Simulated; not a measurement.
Input

```yaml
crystal:
  lattice:
    - [-1.2468876499, 1.2468876499, 1.2468876499]
    - [1.2468876499, -1.2468876499, 1.2468876499]
    - [1.2468876499, 1.2468876499, -1.2468876499]
  atoms:
    - { symbol: Be, position: [0.0, 0.0, 0.0] }
hamiltonian:
  xc: pbesol
  pseudopotentials:
    kind: paw
    paw:
      Be: "pseudopotentials/Be.paw"
basis:
  ecutwfc: 420
  fft_grid_basis: typed
kpoints:
  mp_grid: { grid: [29, 29, 29], shift: [0, 0, 0] }
magnetization:
  spin_polarized: false
scf:
  occupations: { method: fermi_dirac, width: 0.1 }
output:
  write_density: true
  write_potential: true
  elf: true
  volumetric_format: npy
```

Output

```
Warning: the record states the generating functional pbe (its physics header spells it `PBE`), which answers neither for hamiltonian.xc's functional nor for the pbesol family's — results may be inconsistent (PPs are generated against a specific XC)
Engine: dft, x86_64-unknown-linux-gnu
Pseudopotentials: kind: paw
Pseudopotential: Be, paw, valence charge 2, recommended cutoff 420 eV (normal) 
Functional definition: PBEsol
  exchange = pbesol_x
  correlation = pbesol_c
Crystal: 1 atoms, lattice volume = 7.754 Å³
Basis set: ecut = 420 eV, 141 PW (Γ)
Bands: 5, of which v1, the nominal top of the filled ones, is band 1 counted from 1 (0 counted from 0)
Symmetry: 48 space group operations
Space group: Im-3m (ITA 229), of the structure as read, at distance tolerance 2.0e-5 Å
k-points: 680 of 24389
Non-local potential: Be, projectors of the file, l = 0: 2, l = 1: 2, l = 2: 1
PAW form: soft (Blöchl's): semilocal exchange-correlation on the pseudo side does not see the compensation charge
PAW frozen core: Be, regenerated for the run's functional, and the local potential with it (the file was generated under x = pbe(κ = 0.804, μ = 0.2195149727645171), c = pbe(β = 0.06672455060314922))
PAW one-centre angular grid: Be, 110 points (default); XC on 64 Gauss nodes
Initial density: superposition of atomic densities (neutral atoms: chi_scale 0, normalization atom), corrected by the library's trained network
Initial wavefunctions: pseudopotential atomic-orbital guess
Functional: x = pbesol(κ = 0.804, μ = 0.12345679012345678), c = pbesol(β = 0.046)
SCF iter   1: F=—  HF=-90.253873 eV  |F-HF|=—  |Δ(HF+E_count)|=         —  Δρ=6.55e-4  dr2=1.74e-5  ethr=1.77e-3  ⟨swp⟩=4.6  Hψ=31332  notcnv=0
SCF iter   2: F=—  HF=-90.253834 eV  |F-HF|=—  |Δ(HF+E_count)|=   3.85e-5  Δρ=3.05e-4  dr2=3.56e-6  ethr=8.72e-7  ⟨swp⟩=1.9  Hψ=9445  notcnv=0
iter 3 did not close the SCF: its close was put off for the readings that it lacked (scf_convergence_deferred on its scf_iter line)
SCF iter   3: F=-90.253813 eV  HF=-90.253813 eV  |F-HF|=3.08e-9  |Δ(HF+E_count)|=   2.15e-5  Δρ=1.61e-5  dr2=1.23e-8  ethr=1.78e-7  ⟨swp⟩=2.0  Hψ=4281  notcnv=0
iter 4 did not close the SCF: its close was put off for the readings that it lacked (scf_convergence_deferred on its scf_iter line)
SCF iter   4: F=-90.253813 eV  HF=-90.253813 eV  |F-HF|=8.79e-11  |Δ(HF+E_count)|=   2.92e-9  Δρ=1.05e-6  dr2=3.07e-11  ethr=6.14e-10  ⟨swp⟩=1.0  Hψ=3610  notcnv=0
iter 5 did not close the SCF: its close was put off for the readings that it lacked (scf_convergence_deferred on its scf_iter line)
SCF iter   5: F=-90.253813 eV  HF=-90.253813 eV  |F-HF|=3.27e-13  |Δ(HF+E_count)|=  8.33e-11  Δρ=1.78e-7  dr2=5.69e-13  ethr=1.53e-12  ⟨swp⟩=2.0  Hψ=4373  notcnv=0
SCF iter   6: F=-90.253813 eV  HF=-90.253813 eV  |F-HF|=8.53e-14  |Δ(HF+E_count)|=  2.27e-13  Δρ=2.51e-9  dr2=1.35e-16  ethr=1.00e-12  ⟨swp⟩=1.0  Hψ=8360  notcnv=0
SCF 1 converged in 6 iterations: F = -90.253813 eV  dr2 = 1.35e-16
SCF converged after 6 iterations
Free energy (F): -90.253813 eV
Harris-Foulkes:  -90.253813 eV  (|F-HF|=8.53e-14)
Internal energy: -90.249002 eV  (E = F + TS)
E sigma→0 (E₀):  -90.251407 eV
Entropy (-TS):   -0.004811 eV (-4.811 meV/atom)
Fermi energy:    9.174494 eV
--- Per-component energies (eV) ---
  E_band       = 6.436624
  E_kinetic    = 21.427793
  E_local      = 3.032825  (includes V_loc(G=0)·N_el)
  E_nonlocal   = 4.306330
  E_hartree    = 0.020943
  E_xc         = -19.799515
  E_vxc        = -21.019686  (∫ρ·V_xc dr)
  E_paw        = -57.219329  (= ΣΔE_a)
  E_vpaw       = -1.352525  (= ΣTr[D̂ρ^β])
  E_aug_tail   = -0.000001  (compensation charges beyond the density's cutoff)
  E_ewald      = -42.027581
  E_core_change = 0.009531  (= ΣΔE_core)
  E_smearing   = -0.004811  (= −TS)
  E_closure    = 0.000000  (closes the sum)
  Σ components = -90.253813   (vs F -90.253813, Δ=0.00e0)
--- Band table (eV; the first three rows and the last of 680) ---
  k-point 0: bands = ["-3.1540", "28.7360", "28.7360", "28.7360", "40.0720"]
  k-point 1: bands = ["-3.1122", "28.5281", "28.5573", "28.6858", "39.4691"]
  k-point 2: bands = ["-2.9869", "27.8904", "28.0710", "28.5364", "38.0384"]
  k-point 679: bands = ["12.8698", "13.1741", "13.1741", "19.0531", "19.3440"]
```

Launched by

```sh
dft run input.yaml --threads 2 --pin off --max-ram 5120MiB --backend cpu --events-out ev --progress --plain --runs-dir out
```

On 2 threads of Intel(R) Xeon(R) Platinum 8559C (Emerald Rapids) (shared host) this took about 1.6 s of wall time and 2.9 s of CPU time.
